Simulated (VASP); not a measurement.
# ZnS: hybrid whose share of exact exchange follows its own dielectric constant

ZnS, F-43m (no. 216), 2 atoms in the cell. Dielectric-dependent range-separated hybrid (full exchange at short range), share of exact exchange made self-consistent with the dielectric constant; PAW potentials Zn, S (PBE set).

Valence electrons counted for the screening: 8; Cycles of the dielectric constant: 3.

## Input

INCAR.step1:
```
PREC     = Accurate       # precision mode
ENCUT    = 450            # plane-wave cutoff, eV
EDIFF    = 1E-8           # SCF threshold, eV
ISMEAR   = 0              # smearing method
SIGMA    = 0.02           # smearing width, eV
LREAL    = False          # projectors in reciprocal space
LASPH    = True           # aspherical terms in the spheres
GGA_COMPAT= False        
ALGO     = Normal         # electronic algorithm
NELM     = 150            # most SCF steps
ISIF     = 2              # what is computed and relaxed
LWAVE    = True           # write WAVECAR
LCHARG   = False          # write CHGCAR
GGA      = PE             # functional
LCALCEPS = True         
KPAR     = 4             
```

INCAR.step2, as INCAR.step1 but for:
```
- EDIFF = 1E-8
+ EDIFF = 1E-7
+ LHFCALC = True
+ LMODELHF = True
+ AEXX = 0.1778
+ BEXX = 1.0
+ HFSCREEN = 1.23
+ PRECFOCK = Fast
+ NKRED = 2
+ ISTART = 1
+ HFRCUT = -1
```

INCAR.step3, as INCAR.step2 but for:
```
- AEXX = 0.1778
- HFSCREEN = 1.23
+ AEXX = 0.2036
+ HFSCREEN = 1.25
```

INCAR.step4, as INCAR.step3 but for:
```
- AEXX = 0.2036
+ AEXX = 0.2043
```

INCAR.step5, as INCAR.step4 but for:
```
- EDIFF = 1E-7
- LWAVE = True
- NKRED = 2
- LCALCEPS = True
+ EDIFF = 1E-6
+ LWAVE = False
```

KPOINTS:
```
k-points
0
Gamma
  4 4 4
```

KPOINTS_OPT:
```
path GXWKGLUWLK,UX
5
line-mode
reciprocal
 0.0000000000  0.0000000000  0.0000000000  G
 0.5000000000  0.0000000000  0.5000000000  X

 0.5000000000  0.0000000000  0.5000000000  X
 0.5000000000  0.2500000000  0.7500000000  W

 0.5000000000  0.2500000000  0.7500000000  W
 0.3750000000  0.3750000000  0.7500000000  K

 0.3750000000  0.3750000000  0.7500000000  K
 0.0000000000  0.0000000000  0.0000000000  G

 0.0000000000  0.0000000000  0.0000000000  G
 0.5000000000  0.5000000000  0.5000000000  L

 0.5000000000  0.5000000000  0.5000000000  L
 0.6250000000  0.2500000000  0.6250000000  U

 0.6250000000  0.2500000000  0.6250000000  U
 0.5000000000  0.2500000000  0.7500000000  W

 0.5000000000  0.2500000000  0.7500000000  W
 0.5000000000  0.5000000000  0.5000000000  L

 0.5000000000  0.5000000000  0.5000000000  L
 0.3750000000  0.3750000000  0.7500000000  K

 0.6250000000  0.2500000000  0.6250000000  U
 0.5000000000  0.0000000000  0.5000000000  X
```

POSCAR:
```
ZnS
1.0
    0.0000000000      2.7020000000      2.7020000000
    2.7020000000      0.0000000000      2.7020000000
    2.7020000000      2.7020000000      0.0000000000
Zn S
1 1
Direct
    0.7500000000      0.7500000000      0.7500000000
    0.0000000000      0.0000000000      0.0000000000
```

Commands (each step's output is kept before the next begins):
```
cat potpaw_PBE.64/Zn/POTCAR potpaw_PBE.64/S/POTCAR > POTCAR
cp INCAR.step1 INCAR
mpirun -np 4 vasp_std > vasp.out
cp INCAR.step2 INCAR
mpirun -np 4 vasp_std > vasp.out
cp INCAR.step3 INCAR
mpirun -np 4 vasp_std > vasp.out
cp INCAR.step4 INCAR
mpirun -np 4 vasp_std > vasp.out
cp INCAR.step5 INCAR
mpirun -np 4 vasp_std > vasp.out
```

## Result

- Gap, path and mesh (eV): 4.27
- Direct gap, path and mesh (eV): 4.27
- Share of exact exchange (from 1/ε∞): 0.204
- Screening parameter (1/Å): 1.25

Cycles:

| Step | Dielectric constant | Exact exchange at long range | Gap on the mesh (eV) |
|---|---|---|---|
| 0 | 5.62 | - | 2.10 |
| 1 | 4.91 | 0.178 | 4.56 |
| 2 | 4.89 | 0.204 | 4.75 |
| 3 | 4.89 | 0.204 | 4.76 |

Limits: Unscreened exchange converges slowly with the k mesh, and this mesh is modest; the dielectric constant comes from finite fields on this mesh and isn't converged with it; the cycles sample the exchange on half the mesh in each direction and the last run on all of it, so only the last gap is the result.

VASP 6.6.1 took 847 s on 4 cores (Intel Xeon Platinum 8488C (Sapphire Rapids)), a shared host.
